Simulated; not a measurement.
# Zincblende alloy of GaAs and BAs (3 of 32 Ga sites exchanged), 64 atoms

PAW, plane waves. PBEsol relaxation of volume and atoms (shape held) at the single k point (¼, ¼, ¼) without its symmetry partners; single points on the relaxed atoms at the Γ point alone, onto which points of the small cell's zone fold. Arrangement: quasirandom. No spin–orbit coupling unless named.

Relaxed structure:

```yaml
crystal:
  lattice:
    - [11.14852, 0.00000, 0.00000]
    - [0.00000, 11.14852, 0.00000]
    - [0.00000, 0.00000, 11.14852]
  atoms:
    - { symbol: Ga, position: [0.00085, 0.00058, 0.00056] }
    - { symbol: Ga, position: [0.00526, 0.99386, 0.50030] }
    - { symbol: Ga, position: [0.99360, 0.50083, 0.00478] }
    - { symbol: Ga, position: [0.99961, 0.50483, 0.49388] }
    - { symbol: Ga, position: [0.50136, 0.99315, 0.00511] }
    - { symbol: Ga, position: [0.49502, 0.99074, 0.49489] }
    - { symbol: Ga, position: [0.50390, 0.50409, 0.00832] }
    - { symbol: Ga, position: [0.50112, 0.50849, 0.49360] }
    - { symbol: Ga, position: [0.24894, 0.24840, 0.99914] }
    - { symbol: Ga, position: [0.24984, 0.25027, 0.49985] }
    - { symbol: Ga, position: [0.25521, 0.74973, 0.00574] }
    - { symbol: Ga, position: [0.74981, 0.25545, 0.00547] }
    - { symbol: Ga, position: [0.75214, 0.25412, 0.49455] }
    - { symbol: Ga, position: [0.74628, 0.74600, 0.00883] }
    - { symbol: Ga, position: [0.74457, 0.74449, 0.49107] }
    - { symbol: Ga, position: [0.25680, 0.99098, 0.25459] }
    - { symbol: Ga, position: [0.24990, 0.99372, 0.74448] }
    - { symbol: Ga, position: [0.25460, 0.50700, 0.25358] }
    - { symbol: Ga, position: [0.25090, 0.50469, 0.74394] }
    - { symbol: Ga, position: [0.74438, 0.99379, 0.24967] }
    - { symbol: Ga, position: [0.74967, 0.00037, 0.74943] }
    - { symbol: Ga, position: [0.75097, 0.49972, 0.75137] }
    - { symbol: Ga, position: [0.99337, 0.25469, 0.25023] }
    - { symbol: Ga, position: [0.00032, 0.25075, 0.75084] }
    - { symbol: Ga, position: [0.99920, 0.74436, 0.25437] }
    - { symbol: Ga, position: [0.00691, 0.75025, 0.74312] }
    - { symbol: Ga, position: [0.50475, 0.25562, 0.25040] }
    - { symbol: Ga, position: [0.49989, 0.24771, 0.74992] }
    - { symbol: Ga, position: [0.49413, 0.74974, 0.74494] }
    - { symbol: As, position: [0.12540, 0.12273, 0.12914] }
    - { symbol: As, position: [0.12484, 0.12475, 0.62529] }
    - { symbol: As, position: [0.12494, 0.62418, 0.12533] }
    - { symbol: As, position: [0.14121, 0.63841, 0.60339] }
    - { symbol: As, position: [0.62474, 0.12488, 0.12537] }
    - { symbol: As, position: [0.62306, 0.12252, 0.61841] }
    - { symbol: As, position: [0.62154, 0.62569, 0.15376] }
    - { symbol: As, position: [0.62550, 0.62494, 0.62652] }
    - { symbol: As, position: [0.37411, 0.37607, 0.12594] }
    - { symbol: As, position: [0.37812, 0.37636, 0.62089] }
    - { symbol: As, position: [0.39293, 0.85693, 0.14080] }
    - { symbol: As, position: [0.35947, 0.85918, 0.60798] }
    - { symbol: As, position: [0.85578, 0.39364, 0.14046] }
    - { symbol: As, position: [0.87800, 0.37773, 0.62427] }
    - { symbol: As, position: [0.87761, 0.87423, 0.12743] }
    - { symbol: As, position: [0.87175, 0.87132, 0.62009] }
    - { symbol: As, position: [0.37791, 0.12787, 0.37459] }
    - { symbol: As, position: [0.37471, 0.11776, 0.87507] }
    - { symbol: As, position: [0.37646, 0.64866, 0.37555] }
    - { symbol: As, position: [0.37670, 0.62432, 0.87707] }
    - { symbol: As, position: [0.87498, 0.11834, 0.37412] }
    - { symbol: As, position: [0.87417, 0.12774, 0.87782] }
    - { symbol: As, position: [0.85872, 0.61037, 0.36008] }
    - { symbol: As, position: [0.87606, 0.62724, 0.87390] }
    - { symbol: As, position: [0.12657, 0.37666, 0.37362] }
    - { symbol: As, position: [0.12316, 0.37861, 0.87513] }
    - { symbol: As, position: [0.13811, 0.85877, 0.38684] }
    - { symbol: As, position: [0.12784, 0.87385, 0.87769] }
    - { symbol: As, position: [0.63668, 0.39167, 0.36307] }
    - { symbol: As, position: [0.62382, 0.37644, 0.87694] }
    - { symbol: As, position: [0.60937, 0.85904, 0.36097] }
    - { symbol: As, position: [0.62350, 0.87128, 0.87377] }
    - { symbol: B, position: [0.25456, 0.74978, 0.49137] }
    - { symbol: B, position: [0.74113, 0.50531, 0.25170] }
    - { symbol: B, position: [0.49844, 0.74459, 0.25731] }
```

What are the mean bond lengths by pair (pairs within 1.2 times the sum of covalent radii, less contacts 15 % beyond the pair's median; cation–cation pairs of compounds aside; long ionic contacts are cut short by that bound)?

As–B 2.159 ± 0.032 Å (standard deviation, 12 bonds); As–Ga 2.444 ± 0.024 Å (standard deviation, 116 bonds).

What gap lies between the top filled and the lowest empty level in the single points?

HSE06 1.42 eV (31 s on NVIDIA GB200). An indirect band minimum needn't fold onto Γ of this cell; where it doesn't, these gaps are too wide.
